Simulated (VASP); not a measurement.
# BN in VASP: notebook

Runs on BN. Level: r2SCAN. Tasks: single point.

All numbers are computed with VASP 6.6.1; they aren't measurements. Logs are shortened: lines on timing, memory, paths and dates and some standing lists are left out, and cuts for length are marked.

**1. The slab as given**

The cell holds a slab with vacuum, 2 atoms: a = 2.500 Å, b = 2.500 Å, c = 28.000 Å, α = 90.00°, β = 90.00°, γ = 120.00°.

The cell was built by a generator and needn't be a form met in nature.

**2. Single point, r2SCAN**

Contents of POSCAR:

```
BN
1.0
    2.5000693896      0.0000000000      0.0000000000
   -1.2500346948      2.1651236027      0.0000000000
    0.0000000000      0.0000000000     28.0000000000
B N
1 1
Direct
    0.3333333333      0.6666666667      0.4999999722
    0.6666666667      0.3333333333      0.5000000278
```

Contents of INCAR.step1:

```
  ALGO = Normal
  DIPOL = 0.5 0.5 0.500
  EDIFF = 1E-4
  ENCUT = 520
  GGA = PE
  IDIPOL = 3
  ISMEAR = 0
  LASPH = True
  LCHARG = False
  LDIPOL = True
  LREAL = False
  LWAVE = True
  NBANDS = 11
  NELM = 60
  PREC = Accurate
  SIGMA = 0.1
```

Contents of INCAR.step2:

```
  ALGO = Normal
  DIPOL = 0.5 0.5 0.500
  EDIFF = 1E-7
  ENCUT = 520
  IDIPOL = 3
  ISIF = 2
  ISMEAR = 0
  ISTART = 1
  LASPH = True
  LCHARG = False
  LDIPOL = True
  LMIXTAU = True
  LREAL = False
  LWAVE = False
  METAGGA = R2SCAN
  NBANDS = 11
  NELM = 60
  PREC = Accurate
  SIGMA = 0.1
```

Contents of KPOINTS:

```
k-points
0
Gamma
  9 9 1
```

Potentials or basis: VASP PAW PBE potentials, release 64 (B, N).

Run with:

```bash
cat potpaw_PBE.64/B/POTCAR potpaw_PBE.64/N/POTCAR > POTCAR
cp INCAR.step1 INCAR
mpirun -np 1 vasp_std > vasp.out
cp INCAR.step2 INCAR
mpirun -np 1 vasp_std > vasp.out
```

OUTCAR:

```text
EDIFF = 1E-7
   ENCUT = 520
   ISIF = 2
   ISMEAR = 0
   ISTART = 1
   LASPH = True
   LREAL = False
   METAGGA = R2SCAN
   NELM = 60
   PREC = Accurate

 ion  position               nearest neighbor table
   1  0.333  0.667  0.500-   2 1.44   2 1.44   2 1.44
   2  0.667  0.333  0.500-   1 1.44   1 1.44   1 1.44

  LATTYP: Found a hexagonal cell.
 ALAT       =     2.5000693896
 C/A-ratio  =    11.1996891432

  Lattice vectors:

 A1 = (   2.5000693896,   0.0000000000,   0.0000000000)
 A2 = (  -1.2500346948,   2.1651236027,   0.0000000000)
 A3 = (   0.0000000000,   0.0000000000,  28.0000000000)

Analysis of symmetry for initial positions (statically):
=====================================================================
 Subroutine PRICEL returns:
 Original cell was already a primitive cell.

 Routine SETGRP: Setting up the symmetry group for a
 hexagonal supercell.

 Subroutine GETGRP returns: Found 12 space group operations
 (whereof 12 operations were pure point group operations)
 out of a pool of 24 trial point group operations.

The static configuration has the point symmetry D_3h.

Analysis of symmetry for dynamics (positions and initial velocities):
=====================================================================
 Subroutine PRICEL returns:
 Original cell was already a primitive cell.

 Routine SETGRP: Setting up the symmetry group for a
 hexagonal supercell.

 Subroutine GETGRP returns: Found 12 space group operations
 (whereof 12 operations were pure point group operations)
 out of a pool of 24 trial point group operations.

The dynamic configuration has the point symmetry D_3h.

 Subroutine INISYM returns: Found 12 space group operations
 (whereof 12 operations are pure point group operations),
 and found     1 'primitive' translations

----------------------------------------------------------------------------------------

                                     Primitive cell

  volume of cell :     151.5629

  direct lattice vectors                    reciprocal lattice vectors
     2.500069390  0.000000000  0.000000000     0.399988898  0.230933698  0.000000000
    -1.250034695  2.165123603  0.000000000     0.000000000  0.461867396  0.000000000
     0.000000000  0.000000000 28.000000000     0.000000000  0.000000000  0.035714286

  length of vectors
     2.500069390  2.500069390 28.000000000     0.461867396  0.461867396  0.035714286

  position of ions in fractional coordinates (direct lattice)
     0.333333333  0.666666667  0.499999972
     0.666666667  0.333333333  0.500000028

[... 78 lines left out ...]
   ISMEAR =     0;   SIGMA  =   0.10  broadening in eV -4-tet -1-fermi 0-gaus
   EFERMI_NEDOS =   21; number of points for ismear=-14 and -15
   IALGO  =     38    algorithm
   IMIX   =      4    mixing-type and parameters
     AMIX     =   0.40;   BMIX     =  1.00
     AMIX_MAG =   1.60;   BMIX_MAG =  1.00
  volume/ion in A,a.u.               =      75.78       511.40
  Fermi-wavevector in a.u.,A,eV,Ry     =   0.614102  1.160485  5.131048  0.377121
  Thomas-Fermi vector in A             =   1.670991
   LORBIT       =      0    0 simple, 1 ext, 2 COOP (PROOUT), +10 PAW based schemes
   METAGGA = R2SCAN    functional components
   LHFCALC =     F    Hartree Fock is set to
   AEXX    =    0.0000 exact exchange contribution
   IVDW    =     0    specifies the selected vdW correction
   LEPSILON=     F    determine dielectric tensor
   LRPA    =     F    only Hartree local field effects (RPA)
 non-spin polarized calculation
 Gauss-broadening in eV      SIGMA  =   0.10
  energy-cutoff  :      520.00
  volume of cell :      151.56
 maximum number of plane-waves:      4125
 NGX is ok and might be reduce to    20
   NGX =  9   NGY =  9   NGZ =105

 number of electron       7.9999999 magnetization

 dipolmoment           0.000000      0.000000     -0.000001 electrons x Angstroem

 Free energy of the ion-electron system (eV)
  ---------------------------------------------------
  ext. energy  EPLUGINS =         0.00000000
  ---------------------------------------------------
  free energy    TOTEN  =       -19.25971090 eV

  energy without entropy =      -19.25971090  energy(sigma->0) =      -19.25971090

 E-fermi :  -4.6017     XC(G=0):  -1.4975

 val. band max:       -5.0704218391   @ k =   0.3333   0.3333   0.0000
 cond. band min:       0.1909868984   @ k =   0.0000   0.0000   0.0000
 fundamental gap:      5.2614087375
 Fermi energy:        -4.6016924089

 k-point     1 :       0.0000    0.0000    0.0000
  band No.  band energies     occupation
      1     -23.7727      2.00000
      2     -10.4837      2.00000
      3      -6.4263      2.00000
      4      -6.4263      2.00000
      5       0.1910      0.00000
      6       0.9614      0.00000
      7       1.0413      0.00000
      8       1.5022      0.00000
      9       1.6511      0.00000
     10       2.5001      0.00000
     11       2.7580      0.00000
[... 141 lines left out ...]
 k-point    12 :       0.3333    0.3333    0.0000
  band No.  band energies     occupation
      1     -19.9841      2.00000
      2     -13.2658      2.00000
      3     -12.5632      2.00000
      4      -5.0704      2.00000
      5       0.3645      0.00000
      6       8.0234      0.00000
      7       9.2354      0.00000
      8      10.3818      0.00000
      9      10.9237      0.00000
     10      11.5741      0.00000
     11      11.6997      0.00000

------------------------ aborting loop because EDIFF is reached ----------------------------------------

 vacuum level on the upper side and lower side of the slab       (xc-potential included)         0.001         0.001

  FORCE on cell =-STRESS in cart. coord.  units (eV):
  Direction    XX          YY          ZZ          XY          YZ          ZX
  --------------------------------------------------------------------------------------
  -------------------------------------------------------------------------------------
  Total        0.0853746      0.0853746     -0.0318560      0.0000000      0.0000000      0.0000000
  in kB        0.9024986      0.9024986     -0.3367513      0.0000000      0.0000000      0.0000000
  external PRESSURE =       0.4894153 kB  Pullay stress =       0.0000000 kB

 VOLUME and BASIS-vectors are now :
 -----------------------------------------------------------------------------
  energy-cutoff  :      520.00
  volume of cell :      151.56
      direct lattice vectors                 reciprocal lattice vectors
     2.500069390  0.000000000  0.000000000     0.399988898  0.230933698  0.000000000
    -1.250034695  2.165123603  0.000000000     0.000000000  0.461867396  0.000000000
     0.000000000  0.000000000 28.000000000     0.000000000  0.000000000  0.035714286

 POSITION                                       TOTAL-FORCE (eV/Angst)
 -----------------------------------------------------------------------------------
     -0.00000      1.44342     14.00000         0.000000      0.000000      0.000000
      1.25003      0.72171     14.00000        -0.000000      0.000000      0.000000
 -----------------------------------------------------------------------------------
    total drift:                                0.000001     -0.000001     -0.000618

  FREE ENERGIE OF THE ION-ELECTRON SYSTEM (eV)
  ---------------------------------------------------
  free  energy   TOTEN  =       -19.2597109007 eV

  energy  without entropy=      -19.2597109007  energy(sigma->0) =      -19.25971090

 vacuum level on the upper side and lower side of the slab         0.965         0.965
```

OUTCAR.step1:

```text
EDIFF = 1E-4
   ENCUT = 520
   GGA = PE
   ISMEAR = 0
   LASPH = True
   LREAL = False
   NELM = 60
   PREC = Accurate

 ion  position               nearest neighbor table
[... 376 lines left out ...]
     -0.00000      1.44342     14.00000         0.000000     -0.000000      0.000000
      1.25003      0.72171     14.00000        -0.000000      0.000000      0.000000
 -----------------------------------------------------------------------------------
    total drift:                               -0.000000      0.000000     -0.000615

  FREE ENERGIE OF THE ION-ELECTRON SYSTEM (eV)
  ---------------------------------------------------
  free  energy   TOTEN  =       -17.5974313014 eV

  energy  without entropy=      -17.5974313014  energy(sigma->0) =      -17.59743130

 vacuum level on the upper side and lower side of the slab         0.958         0.958
```

OSZICAR.step1:

```text
N       E                     dE             d eps       ncg     rms          rms(c)
DAV:   1     0.478840054804E+02    0.47884E+02   -0.33410E+03   296   0.505E+02
DAV:   2    -0.123388406297E+02   -0.60223E+02   -0.50089E+02   362   0.114E+02
DAV:   3    -0.193817411565E+02   -0.70429E+01   -0.69310E+01   358   0.447E+01
DAV:   4    -0.195549184098E+02   -0.17318E+00   -0.17314E+00   425   0.700E+00
DAV:   5    -0.195562784124E+02   -0.13600E-02   -0.13599E-02   417   0.354E-01    0.805E+00
DAV:   6    -0.178938921457E+02    0.16624E+01   -0.61289E+00   412   0.128E+01    0.371E+00
DAV:   7    -0.176967389211E+02    0.19715E+00   -0.25468E-01   420   0.301E+00    0.227E+00
DAV:   8    -0.176032556626E+02    0.93483E-01   -0.22862E-01   431   0.254E+00    0.316E-01
DAV:   9    -0.176010971119E+02    0.21586E-02   -0.60748E-03   392   0.433E-01    0.177E-01
DAV:  10    -0.175968447143E+02    0.42524E-02   -0.18323E-03   368   0.252E-01    0.615E-02
DAV:  11    -0.175959633287E+02    0.88139E-03   -0.30596E-03   355   0.254E-01    0.656E-02
DAV:  12    -0.175956086469E+02    0.35468E-03   -0.41843E-04   332   0.103E-01    0.221E-02
DAV:  13    -0.175966619709E+02   -0.10533E-02   -0.11965E-04   308   0.481E-02    0.891E-03
DAV:  14    -0.175971317085E+02   -0.46974E-03   -0.69838E-05   317   0.324E-02    0.590E-03
DAV:  15    -0.175973740355E+02   -0.24233E-03   -0.31174E-05   328   0.195E-02    0.324E-03
DAV:  16    -0.175974313014E+02   -0.57266E-04   -0.38035E-06   342   0.871E-03
   1 F= -.17597431E+02 E0= -.17597431E+02  d E =-.627375E-15
```

Run time: 71 s. Hardware: 1 thread of Intel Xeon Platinum 8488C (Sapphire Rapids), shared host; peak memory 0.29 GiB.

What came out:

| Item | Value |
| --- | --- |
| Free energy | -19.2597 eV |
| Band gap on the k mesh | 5.26 eV, indirect (least direct gap 5.43 eV) |

Caveat: the PAW data sets were made with another functional, which shifts forces and pressure a little. r2SCAN opens gaps a little over a GGA but as a rule still falls short of measured ones.

**3. Single point, r2SCAN**

This run uses another cell than the first one, of 83.89 Å³/atom, 1.107 times its volume.

Contents of POSCAR:

```
BN
1.0
    2.6304372260      0.0000000000      0.0000000000
   -1.3152186130      2.2780254608      0.0000000000
    0.0000000000      0.0000000000     28.0000000000
B N
1 1
Direct
    0.3333333333      0.6666666667      0.5055357143
    0.6666666667      0.3333333333      0.4944642857
```

Contents of INCAR.step1:

```
PREC     = Accurate       # precision mode
ENCUT    = 520            # plane-wave cutoff, eV
ISMEAR   = 0              # smearing method
SIGMA    = 0.1            # smearing width, eV
LREAL    = F              # projectors in reciprocal space
LASPH    = T              # aspherical terms in the spheres
NELM     = 80             # most SCF steps
LDIPOL   = T            
IDIPOL   = 3            
DIPOL    = 0.5 0.5 0.500
NBANDS   = 11             # bands
GGA      = PE             # functional
ALGO     = Normal         # electronic algorithm
EDIFF    = 1E-4           # SCF threshold, eV
LWAVE    = T              # write WAVECAR
LCHARG   = F              # write CHGCAR
```

Contents of INCAR.step2:

```
PREC     = Accurate       # precision mode
ENCUT    = 520            # plane-wave cutoff, eV
EDIFF    = 1E-7           # SCF threshold, eV
ISMEAR   = 0              # smearing method
SIGMA    = 0.1            # smearing width, eV
LREAL    = F              # projectors in reciprocal space
LASPH    = T              # aspherical terms in the spheres
NELM     = 80             # most SCF steps
ALGO     = Normal         # electronic algorithm
ISIF     = 2              # what is computed and relaxed
LWAVE    = F              # write WAVECAR
LCHARG   = F              # write CHGCAR
LDIPOL   = T            
IDIPOL   = 3            
DIPOL    = 0.5 0.5 0.500
METAGGA  = R2SCAN         # meta-GGA
LMIXTAU  = T            
NBANDS   = 11             # bands
ISTART   = 1
```

Contents of KPOINTS:

```
regular mesh
0
Gamma
  9 9 1
```

Potentials or basis: VASP PAW PBE potentials, release 64 (B, N).

Run with:

```bash
cat potpaw_PBE.64/B/POTCAR potpaw_PBE.64/N/POTCAR > POTCAR
cp INCAR.step1 INCAR
mpirun -np 1 vasp_std > vasp.out
cp INCAR.step2 INCAR
mpirun -np 1 vasp_std > vasp.out
```

OUTCAR:

```text
PREC = Accurate
   ENCUT = 520
   EDIFF = 1E-7
   ISMEAR = 0
   LREAL = F
   LASPH = T
   NELM = 80
   ISIF = 2
   METAGGA = R2SCAN
   ISTART = 1

 ion  position               nearest neighbor table
   1  0.333  0.667  0.506-   2 1.55   2 1.55   2 1.55
   2  0.667  0.333  0.494-   1 1.55   1 1.55   1 1.55

  LATTYP: Found a hexagonal cell.
 ALAT       =     2.6304372260
 C/A-ratio  =    10.6446182115

  Lattice vectors:

 A1 = (   2.6304372260,   0.0000000000,   0.0000000000)
 A2 = (  -1.3152186130,   2.2780254608,   0.0000000000)
[... 346 lines left out ...]
  FORCE on cell =-STRESS in cart. coord.  units (eV):
  Direction    XX          YY          ZZ          XY          YZ          ZX
  --------------------------------------------------------------------------------------
  -------------------------------------------------------------------------------------
  Total       -5.2432126     -5.2432126     -1.4743059      0.0000000      0.0000000     -0.0000000
  in kB      -50.0683754    -50.0683754    -14.0784113      0.0000000      0.0000000     -0.0000000
  external PRESSURE =     -38.0717207 kB  Pullay stress =       0.0000000 kB

 VOLUME and BASIS-vectors are now :
 -----------------------------------------------------------------------------
  energy-cutoff  :      520.00
  volume of cell :      167.78
      direct lattice vectors                 reciprocal lattice vectors
     2.630437226  0.000000000  0.000000000     0.380164936  0.219488328  0.000000000
    -1.315218613  2.278025461  0.000000000     0.000000000  0.438976656  0.000000000
     0.000000000  0.000000000 28.000000000     0.000000000  0.000000000  0.035714286

 POSITION                                       TOTAL-FORCE (eV/Angst)
 -----------------------------------------------------------------------------------
     -0.00000      1.51868     14.15500        -0.000000      0.000000     -4.682130
      1.31522      0.75934     13.84500         0.000000     -0.000000      4.682130
 -----------------------------------------------------------------------------------
    total drift:                                0.000001     -0.000001      0.000487

  FREE ENERGIE OF THE ION-ELECTRON SYSTEM (eV)
  ---------------------------------------------------
  free  energy   TOTEN  =       -18.2386499932 eV

  energy  without entropy=      -18.2386499932  energy(sigma->0) =      -18.23864999

 vacuum level on the upper side and lower side of the slab        -0.171         2.006
```

OUTCAR.step1:

```text
PREC = Accurate
   ENCUT = 520
   ISMEAR = 0
   LREAL = F
   LASPH = T
   NELM = 80
   GGA = PE
[... 381 lines left out ...]
     -0.00000      1.51868     14.15500        -0.000000     -0.000000     -4.428922
      1.31522      0.75934     13.84500         0.000000      0.000000      4.428922
 -----------------------------------------------------------------------------------
    total drift:                                0.000000     -0.000000     -0.000242

  FREE ENERGIE OF THE ION-ELECTRON SYSTEM (eV)
  ---------------------------------------------------
  free  energy   TOTEN  =       -16.6735234736 eV

  energy  without entropy=      -16.6735234736  energy(sigma->0) =      -16.67352347

 vacuum level on the upper side and lower side of the slab        -0.100         1.913
```

OSZICAR.step1:

```text
N       E                     dE             d eps       ncg     rms          rms(c)
DAV:   1     0.667227120559E+02    0.66723E+02   -0.27529E+03   264   0.491E+02
DAV:   2    -0.106646263491E+02   -0.77387E+02   -0.64321E+02   426   0.104E+02
DAV:   3    -0.180465242549E+02   -0.73819E+01   -0.73767E+01   356   0.503E+01
DAV:   4    -0.181701267459E+02   -0.12360E+00   -0.12357E+00   474   0.694E+00
DAV:   5    -0.181702840596E+02   -0.15731E-03   -0.15731E-03   387   0.213E-01    0.707E+00
DAV:   6    -0.168395881540E+02    0.13307E+01   -0.78055E+00   401   0.126E+01    0.319E+00
DAV:   7    -0.167509719145E+02    0.88616E-01   -0.24902E-01   415   0.296E+00    0.205E+00
DAV:   8    -0.166786790099E+02    0.72293E-01   -0.19999E-01   383   0.232E+00    0.357E-01
DAV:   9    -0.166753908897E+02    0.32881E-02   -0.17374E-02   388   0.654E-01    0.164E-01
DAV:  10    -0.166726637018E+02    0.27272E-02   -0.15229E-03   377   0.241E-01    0.500E-02
DAV:  11    -0.166723353905E+02    0.32831E-03   -0.61068E-04   362   0.881E-02    0.388E-02
DAV:  12    -0.166723869642E+02   -0.51574E-04   -0.12313E-03   328   0.132E-01    0.183E-02
DAV:  13    -0.166727265012E+02   -0.33954E-03   -0.48913E-05   344   0.347E-02    0.121E-02
DAV:  14    -0.166731407898E+02   -0.41429E-03   -0.62080E-05   323   0.327E-02    0.653E-03
DAV:  15    -0.166734755193E+02   -0.33473E-03   -0.42969E-05   325   0.227E-02    0.260E-03
DAV:  16    -0.166735234736E+02   -0.47954E-04   -0.22081E-06   344   0.637E-03
   1 F= -.16673523E+02 E0= -.16673523E+02  d E =-.847763E-12
```

It took 2 min on 1 thread of Intel Xeon Platinum 8488C (Sapphire Rapids), shared host; peak memory 0.29 GiB.

Results:

| Quantity | Value |
| --- | --- |
| Free energy | -18.2386 eV |
| Largest force | 4.682 eV/Å |
| Band gap on the k mesh | 4.19 eV, indirect (least direct gap 4.40 eV) |

Forces in eV/Å, atoms in the order of the input:
```
B    0.000  0.000 -4.682
N    0.000  0.000  4.682
```

Levels at points of the mesh, in eV from the valence-band top:
| k point | band 1 | band 2 | band 3 | band 4 | band 5 | band 6 | band 7 | band 8 | band 9 |
| --- | --- | --- | --- | --- | --- | --- | --- | --- | --- |
| (0.00, 0.00, 0.00) | -17.49 | -4.55 | -0.83 | -0.83 | 4.19 | 5.49 | 6.09 | 6.93 | 7.46 |

Caveat: the PAW data sets were made with another functional, which shifts forces and pressure a little. r2SCAN opens gaps a little over a GGA but as a rule still falls short of measured ones.

**4. Single point, r2SCAN**

This run uses another cell than the first one, of 83.89 Å³/atom, 1.107 times its volume.

POSCAR is that of step 3.

Contents of INCAR.step1:

```
SYSTEM = BN
PREC = Accurate ; ENCUT = 520
ISMEAR = 0 ; SIGMA = 0.1
LREAL = .FALSE. ; LASPH = .TRUE.
NELM = 60 ; LDIPOL = .TRUE.
IDIPOL = 3 ; DIPOL = 0.5 0.5 0.500
NBANDS = 11 ; GGA = PE
ALGO = Normal ; EDIFF = 1E-4
LWAVE = .TRUE. ; LCHARG = .FALSE.
```

Contents of INCAR.step2:

```
SYSTEM = BN
PREC = Accurate ; ENCUT = 520
EDIFF = 1E-7 ; ISMEAR = 0
SIGMA = 0.1 ; LREAL = .FALSE.
LASPH = .TRUE. ; NELM = 60
ALGO = Normal ; ISIF = 2
LWAVE = .FALSE. ; LCHARG = .TRUE.
LDIPOL = .TRUE. ; IDIPOL = 3
DIPOL = 0.5 0.5 0.500 ; METAGGA = R2SCAN
LMIXTAU = .TRUE. ; LELF = .TRUE.
LVHAR = .TRUE. ; LVACPOTAV = .TRUE.
NBANDS = 11 ; ISTART = 1
```

Contents of KPOINTS:

```
Automatic mesh
0
G
  9 9 1
  0 0 0
```

Run with:

```bash
cat potpaw_PBE.64/B/POTCAR potpaw_PBE.64/N/POTCAR > POTCAR
cp INCAR.step1 INCAR
mpirun -np 1 vasp_std > vasp.out
cp INCAR.step2 INCAR
mpirun -np 1 vasp_std > vasp.out
```

Wall time 2.1 min (1 thread of Intel Xeon Platinum 8488C (Sapphire Rapids), shared host); peak memory 0.29 GiB.

The run converged. Its results:

- Free energy: -18.2386 eV
- Largest force: 4.682 eV/Å
- Band gap on the k mesh: 4.19 eV, indirect (least direct gap 4.40 eV)
- Ionisation potential of the upper face: 5.26 eV

Forces on the atoms (eV/Å):
```
B    0.000  0.000 -4.682
N    0.000  0.000  4.682
```

Levels at points of the mesh, in eV from the valence-band top:
```
           k point  band 2  band 3  band 4  band 5  band 6  band 7
(0.00, 0.00, 0.00)   -4.55   -0.83   -0.83    4.19    5.49    6.09
```

Caveat: the PAW data sets were made with another functional, which shifts forces and pressure a little.
